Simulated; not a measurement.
# F: one input, then a changed one

The cell was built from the diamond type and relaxed in the same program; it needn't be a known or the stable phase. The listed cell was then made from it by scaling, straining or moving an atom.

First run: DFT, PBE, all-electron LAPW, scalar-relativistic.

Command: `dft run input.yaml --threads 1 --pin off --max-ram 2048MiB --backend cpu --events-out ev --progress --plain --runs-dir out` The run took about 18 s on 1 thread of a shared machine.

```yaml
crystal:
  lattice:
    - [0.0, 2.4532206436, 2.4532206436]
    - [2.4532206436, 0.0, 2.4532206436]
    - [2.4532206436, 2.4532206436, 0.0]
  atoms:
    - { symbol: F, position: [0.0, 0.0, 0.0] }
    - { symbol: F, position: [0.25, 0.25, 0.25] }
kpoints:
  mp_grid: { grid: [16, 16, 16] }
scf:
  occupations: { method: fermi_dirac, width: 0.05 }
hamiltonian:
  xc: pbe
  pseudopotentials: { kind: all_electron, lapw: { basis_error: 0.0005 } }
output:
  forces: true
  stress: true
  eigenvalues: true
```

Result: converged; pressure -0.77 GPa; no gap on the k mesh; 4 SCF iterations.

The input is then changed:

```diff
@@ -11,4 +11,5 @@
 scf:
   occupations: { method: fermi_dirac, width: 0.05 }
+  convergence: { dr2_threshold: 0.0001 }
 hamiltonian:
   xc: pbe
```

Question: What does the second run give?

Answer: It converged; energy at zero smearing 0.0 meV/atom from the first run; pressure -0.76 GPa; no gap on the k mesh; 3 SCF iterations.
